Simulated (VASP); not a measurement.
**VASP 6.6.1 run: AlAs**

INCAR

```
IVDW = 21
NBANDS = 8
ISMEAR = -1
PREC = Accurate
ISIF = 2
EDIFF = 1E-7
LREAL = .FALSE.
NELM = 74
ENCUT = 520
NELMDL = 0
GGA = PE
NSW = 0
LASPH = .TRUE.
IBRION = -1
SIGMA = 0.02
LCHARG = .FALSE.
LWAVE = .FALSE.
```

KPOINTS

```
KPOINTS created by Atomic Simulation Environment
0
Gamma
8 8 8
0 0 0
```

POSCAR

```
Al As
 1.0000000000000000
     0.0000000000000000    2.8389246376776147    2.8389246376776147
     2.8389246376776147    0.0000000000000000    2.8389246376776147
     2.8389246376776147    2.8389246376776147    0.0000000000000000
 Al  As
   1   1
Cartesian
  0.0000000000000000  0.0000000000000000 -0.0000000000000000
  1.4194623188388074  1.4194623188388074  1.4194623188388074
```

The recommended PBE PAW datasets give the neutral cell 8 valence electrons.

Command

```
mpirun -np 1 vasp_std
```

OSZICAR

```
N       E                     dE             d eps       ncg     rms          rms(c)
DAV:   1     0.143446538381E+02    0.14345E+02   -0.29913E+03   464   0.740E+02
DAV:   2    -0.907953300708E+01   -0.23424E+02   -0.22934E+02   656   0.895E+01
DAV:   3    -0.959765949702E+01   -0.51813E+00   -0.51813E+00   576   0.181E+01
DAV:   4    -0.960035188511E+01   -0.26924E-02   -0.26924E-02   736   0.147E+00
DAV:   5    -0.960035966274E+01   -0.77776E-05   -0.77779E-05   576   0.591E-02    0.320E+00
DAV:   6    -0.941175807922E+01    0.18860E+00   -0.39804E-01   504   0.288E+00    0.186E+00
DAV:   7    -0.937882835402E+01    0.32930E-01   -0.17989E-01   616   0.209E+00    0.680E-01
DAV:   8    -0.937931666370E+01   -0.48831E-03   -0.10359E-02   496   0.631E-01    0.107E-01
DAV:   9    -0.937947295798E+01   -0.15629E-03   -0.31258E-04   696   0.139E-01    0.650E-02
DAV:  10    -0.937960692727E+01   -0.13397E-03   -0.19498E-04   512   0.982E-02    0.994E-03
DAV:  11    -0.937960847988E+01   -0.15526E-05   -0.24169E-05   632   0.244E-02    0.443E-03
DAV:  12    -0.937960881819E+01   -0.33832E-06   -0.17916E-06   528   0.999E-03    0.126E-03
DAV:  13    -0.937960889476E+01   -0.76562E-07   -0.47317E-07   592   0.358E-03
   1 F= -.97669297E+01 E0= -.97669297E+01  d E =-.147391E-11
```

From OUTCAR

```
k-points           NKPTS =     29   k-points in BZ     NKDIM =     29   number of bands    NBANDS=      8

   NELECT =       8.0000    total number of electrons

   dimension x,y,z NGX =    30 NGY =   30 NGZ =   30
   dimension x,y,z NGXF=    60 NGYF=   60 NGZF=   60

  energy-cutoff  :      520.00
  volume of cell :       45.76
      direct lattice vectors                 reciprocal lattice vectors
     0.000000000  2.838924638  2.838924638    -0.176123027  0.176123027  0.176123027
     2.838924638  0.000000000  2.838924638     0.176123027 -0.176123027  0.176123027
     2.838924638  2.838924638  0.000000000     0.176123027  0.176123027 -0.176123027

 k-points in reciprocal lattice and weights: KPOINTS created by Atomic Simulation Env
   0.00000000  0.00000000  0.00000000       0.002
   0.12500000  0.00000000  0.00000000       0.016
   0.25000000  0.00000000  0.00000000       0.016
   0.37500000  0.00000000  0.00000000       0.016
   0.50000000  0.00000000  0.00000000       0.008
   0.12500000  0.12500000  0.00000000       0.012
   0.25000000  0.12500000  0.00000000       0.047
   0.37500000  0.12500000  0.00000000       0.047
   ...

 E-fermi :   4.2536

 k-point     1 :       0.0000    0.0000    0.0000
  band No.  band energies     occupation
      1      -8.0013      2.00000
      2       3.8131      2.00000
      3       3.8131      2.00000
      4       3.8131      2.00000
      5       5.8026      0.00000
      6       8.0848      0.00000
      7       8.0848      0.00000
      8       8.0848      0.00000

 k-point     2 :       0.1250    0.0000    0.0000
  band No.  band energies     occupation
      1      -7.8501      2.00000
      2       2.3881      2.00000
      3       3.6534      2.00000
      4       3.6534      2.00000
      5       6.5586      0.00000
      6       8.3647      0.00000
      7       8.3647      0.00000
      8       8.4807      0.00000

 k-point     3 :       0.2500    0.0000    0.0000
  band No.  band energies     occupation
      1      -7.4309      2.00000
      2       0.4437      2.00000
      3       3.3379      2.00000
      4       3.3379      2.00000
      5       6.3929      0.00000
      6       8.7074      0.00000
      7       8.7074      0.00000
      8      10.2148      0.00000

 k-point     4 :       0.3750    0.0000    0.0000
  band No.  band energies     occupation
      1      -6.8896      2.00000
      2      -1.0904      2.00000
      3       3.0857      2.00000
      4       3.0857      2.00000
      5       6.0518      0.00000
      6       8.6000      0.00000
      7       8.6000      0.00000
      8      11.4984      0.00000

 k-point     5 :       0.5000    0.0000    0.0000
  band No.  band energies     occupation
      1      -6.6011      2.00000
      2      -1.7190      2.00000
      3       2.9940      2.00000
      4       2.9940      2.00000
      5       5.9228      0.00000
      6       8.4864      0.00000
      7       8.4864      0.00000
      8      11.5466      0.00000

 k-point     6 :       0.1250    0.1250    0.0000
  band No.  band energies     occupation
      1      -7.7994      2.00000
      2       2.4299      2.00000
      3       3.3193      2.00000
      4       3.3193      2.00000
      5       7.2199      0.00000
      6       7.4481      0.00000
      7       8.8864      0.00000
      8       8.8864      0.00000

 ...

  Total      -0.02190    -0.02190    -0.02190     0.00000     0.00000    -0.00000
  in kB      -0.76662    -0.76662    -0.76662     0.00000     0.00000    -0.00000
  external pressure =       -0.77 kB  Pullay stress =        0.00 kB

 POSITION                                       TOTAL-FORCE (eV/Angst)
 -----------------------------------------------------------------------------------
      0.00000      0.00000      0.00000        -0.000000     -0.000000     -0.000000
      1.41946      1.41946      1.41946         0.000000      0.000000      0.000000
 -----------------------------------------------------------------------------------
    total drift:                               -0.000000     -0.000000     -0.000000

  FREE ENERGIE OF THE ION-ELECTRON SYSTEM (eV)
  ---------------------------------------------------
  free  energy   TOTEN  =        -9.7669297026 eV

  energy  without entropy=       -9.7669297026  energy(sigma->0) =       -9.76692970
```

It converged. Results: gap between bands v and c on the k mesh 1.45 eV; least direct gap on the k mesh 1.99 eV; pressure -0.1 GPa. Band v is the last that the valence electrons fill when counted band by band, and c is the next.

On sound settings PBE gives a gap of 1.45 eV on its mesh and a pressure of 2.1 GPa for the intended cell.

The run took about 58 s on one core of a shared host (Intel Xeon Platinum 8488C) and held 0.17 GiB at most.
